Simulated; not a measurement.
# ThAs: finding the volume of zero pressure

An exercise on one series of results from a longer session: the logs are not shown, and one member is left open.

Method: DFT PBE, scalar-relativistic, plane waves, PAW.

1 further run of the same task is left out (it didn't finish).

## Starting point

It takes space group Fm-3m (No. 225, cubic). The conventional cell has a = 6.070 Å, b = 6.070 Å, c = 6.070 Å, α = 90.00°, β = 90.00°, γ = 90.00°. Around Th (site symmetry m-3m) lie 6 As at 3.03 Å. Around As (site symmetry m-3m) lie 6 Th at 3.03 Å.

Structure file:

```cif
data_structure
_symmetry_space_group_name_H-M 'Fm-3m'
_symmetry_Int_Tables_number 225
_cell_length_a 6.0699
_cell_length_b 6.0699
_cell_length_c 6.0699
_cell_angle_alpha 90.000
_cell_angle_beta 90.000
_cell_angle_gamma 90.000
_cell_volume 223.64
loop_
_atom_site_label
_atom_site_type_symbol
_atom_site_symmetry_multiplicity
_atom_site_Wyckoff_symbol
_atom_site_fract_x
_atom_site_fract_y
_atom_site_fract_z
_atom_site_occupancy
Th1 Th 4 b 0.50000 0.00000 0.00000 1
As1 As 4 a 0.00000 0.00000 0.00000 1
```

Set-up of the first run:

input.yaml reads:

```yaml
crystal:
  lattice:
    - [0.0, 3.0349609936, 3.0349609936]
    - [3.0349609936, 0.0, 3.0349609936]
    - [3.0349609936, 3.0349609936, 0.0]
  atoms:
    - { symbol: Th, position: [0.5, 0.5, 0.5] }
    - { symbol: As, position: [0.0, 0.0, 0.0] }
basis:
  ecutwfc: 420
kpoints:
  mp_grid: { grid: [6, 6, 6] }
hamiltonian:
  xc: pbe
scf:
  occupations: { method: gaussian, width: 0.1 }
output:
  forces: true
  stress: true
  eigenvalues: true
```

Launch:

```sh
$ dft run input.yaml --threads 2 --pin off --max-ram 4096MiB --backend cpu --events-out ev --progress --plain --runs-dir out
```

Among the steps run: Coarse mesh, 27.95 Å³/atom; Coarse mesh, 27.44 Å³/atom; Coarse mesh, 27.15 Å³/atom; Fine mesh, 27.15 Å³/atom; Fine mesh, 27.04 Å³/atom; Fine mesh, 27.14 Å³/atom.

One table of the session follows, with a row left open; its other results are not shown here.

It belongs to the step «Pressure against volume». 

```
    mesh  volume (Å³/atom)  pressure (GPa)
   6×6×6            27.955           -2.76
   6×6×6            27.440           -1.06
   6×6×6            27.146            0.00
12×12×12            27.146           -0.04
12×12×12            27.037               ?
12×12×12            27.135            0.00
```

Estimate the missing values for 12×12×12, 27.037.

The run gave: pressure (GPa): 0.37. In the column «pressure (GPa)» it is the highest.

Timing: 6 timed runs behind this (PBE single point; inputs of 2 atoms) took 0.58 to 1.6 s of wall time each (median 1.3 s), on 2 threads of Arm Neoverse V2. The hosts were shared, and the program was a development build.
